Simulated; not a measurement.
Computed with DFT PBE, scalar-relativistic, plane waves, PAW. All cells share a 420 eV cutoff and Γ-centred k meshes spaced at most about 0.3 Å⁻¹ (about 0.25 or finer for metals, 2π included). No spin polarisation in the final relaxations.

These are static total energies at zero pressure. All come from trial cells, and lower structures may exist.

Question: Order these relaxed structures of LaLu2O by energy, lowest first, with the energy over the lowest of them.
A.

Space group I4/mmm (No. 139). a = 3.921 Å, b = 3.921 Å, c = 14.093 Å, α = 90.00°, β = 90.00°, γ = 90.00°
```json
{"atom": "La", "site": "2b", "symmetry": "4/mmm", "x": "0.5000", "y": "0.5000", "z": "0.0000"}
{"atom": "Lu", "site": "4d", "symmetry": "-4m2", "x": "0.5000", "y": "0.0000", "z": "0.2500"}
{"atom": "O", "site": "2a", "symmetry": "4/mmm", "x": "0.0000", "y": "0.0000", "z": "0.0000"}
```

B.

Space group P4/mmm (No. 123). a = 3.184 Å, b = 3.184 Å, c = 8.742 Å, α = 90.00°, β = 90.00°, γ = 90.00°
```tsv
atom	site	symmetry	x	y	z
La	1b	4/mmm	0.0000	0.0000	0.5000
Lu	2h	4mm	0.5000	0.5000	0.1754
O	1a	4/mmm	0.0000	0.0000	0.0000
```

C.

Space group P4/nmm:1 (No. 129). a = 4.082 Å, b = 4.082 Å, c = 13.809 Å, α = 90.00°, β = 90.00°, γ = 90.00°
```json
{"atom": "La", "site": "2c", "symmetry": "4mm", "x": "0.5000", "y": "0.0000", "z": "0.2137"}
{"atom": "Lu", "site": "2a", "symmetry": "-4m2", "x": "0.0000", "y": "0.0000", "z": "0.0000"}
{"atom": "Lu", "site": "2c", "symmetry": "4mm", "x": "0.5000", "y": "0.0000", "z": "0.5667"}
{"atom": "O", "site": "2b", "symmetry": "-4m2", "x": "0.0000", "y": "0.0000", "z": "0.5000"}
```

D.

Space group P6/mmm (No. 191). a = 5.734 Å, b = 5.734 Å, c = 4.345 Å, α = 90.00°, β = 90.00°, γ = 120.00°
| atom | site | symmetry | x | y | z |
| --- | --- | --- | --- | --- | --- |
| La | 1b | 6/mmm | 0.0000 | 0.0000 | 0.5000 |
| Lu | 2c | -6m2 | 0.3333 | 0.6667 | 0.0000 |
| O | 1a | 6/mmm | 0.0000 | 0.0000 | 0.0000 |

Answer: C (0 meV/atom), B (376 meV/atom), D (508 meV/atom), A (857 meV/atom). Forms: C P4/nmm; B P4/mmm; D P6/mmm; A I4/mmm. Counting La or Lu atoms around O (for each partner element, those within 1.25 times its shortest distance or 1.15 times the sum of covalent radii, where it is the nearest in units of that sum or under 1.3): C has O 4; B has O 8; D has O 2; A has O 4.

In P4/mmm, P6/mmm, I4/mmm an odd number of electrons in the primitive cell allows no gap without spin; a larger cell or a magnetic state could open one. A magnetic state wasn't ruled out in cells without spin, among them P4/nmm, P4/mmm, P6/mmm, I4/mmm. Cells relaxed within their symmetry can be saddle points. Some types were kept out of the candidates beforehand, so the set may lack a known form.

Run times: 4 of the runs behind this (PBE cell relaxation; inputs of 4 to 8 atoms) took 99 s to 6.4 min of wall time each, on one thread of Intel Xeon Platinum 8488C (Sapphire Rapids). Launch command: `dft run input.yaml --threads 1 --pin off --max-ram 2560MiB --backend cpu --events-out ev --progress --plain --runs-dir out`. The hosts were shared with other jobs. The program was a development build.
